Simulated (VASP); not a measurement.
# TiO₂: relaxation of the atoms

TiO₂, P1 (no. 1), 6 atoms in the cell. PBE; PAW potentials Ti_sv, O (PBE set).

What the run is for: geometry.

## Input

INCAR:
```
  GGA = PE
  ISMEAR = 0
  SIGMA = 0.03
  LWAVE = F
  LCHARG = F
  ISIF = 2
  NSW = 120
  PREC = Accurate
  LASPH = T
  LREAL = F
  ALGO = Normal
  EDIFF = 1E-7
  NELM = 120
  GGA_COMPAT = F
  IBRION = 2
  EDIFFG = -0.002
  NELMIN = 4
  ENCUT = 640
  EFERMI = MIDGAP
  KPAR = 8
```

KPOINTS:
```
Automatic mesh
0
Gamma
  5 5 8
  0 0 0
```

POSCAR:
```
TiO2
1.0
    4.5998373239      0.0000000000      0.0000000000
    0.0000000000      4.5998373239      0.0000000000
    0.0000000000      0.0000000000      2.9592135600
Ti O
2 4
Direct
    0.0159290000      0.0045590000      0.4873060000
    0.4897040000      0.5036810000      0.0217200000
    0.3091430000      0.3087100000      0.5087600000
    0.1857430000      0.8035540000      0.0084080000
    0.7776080000      0.2098280000     -0.0005090000
    0.6929450000      0.7035590000      0.5227190000
```

Commands:
```
cat potpaw_PBE.64/Ti_sv/POTCAR potpaw_PBE.64/O/POTCAR > POTCAR
mpirun -np 8 vasp_std > vasp.out
```

## Result

- Ionic steps: 32
- SCF steps in all: 213

Ionic steps:

| Step | Energy (eV) | Largest force (eV/A) | SCF steps |
|---|---|---|---|
| 1 | -53.37819 | 2.1327 | 18 |
| 2 | -53.58275 | 1.1458 | 12 |
| 3 | -53.64032 | 0.5252 | 10 |
| 4 | -53.65732 | 0.2044 | 10 |
| 5 | -53.65837 | 0.2266 | 9 |
| 6 | -53.66218 | 0.1218 | 9 |
| 7 | -53.66219 | 0.1173 | 5 |
| 8 | -53.66334 | 0.0756 | 8 |
| 9 | -53.66347 | 0.0592 | 7 |
| 10 | -53.66403 | 0.0483 | 7 |
| 23 | -53.66616 | 0.0032 | 4 |
| 24 | -53.66616 | 0.0058 | 4 |
| 25 | -53.66616 | 0.0045 | 4 |
| 26 | -53.66616 | 0.0064 | 5 |
| 27 | -53.66616 | 0.0047 | 4 |
| 28 | -53.66617 | 0.0042 | 5 |
| 29 | -53.66617 | 0.0048 | 4 |
| 30 | -53.66617 | 0.0036 | 4 |
| 31 | -53.66617 | 0.0030 | 5 |
| 32 | -53.66617 | 0.0011 | 4 |

VASP 6.6.1 took 243 s on 8 cores (Intel Xeon Platinum 8559C (Emerald Rapids)), a shared host.
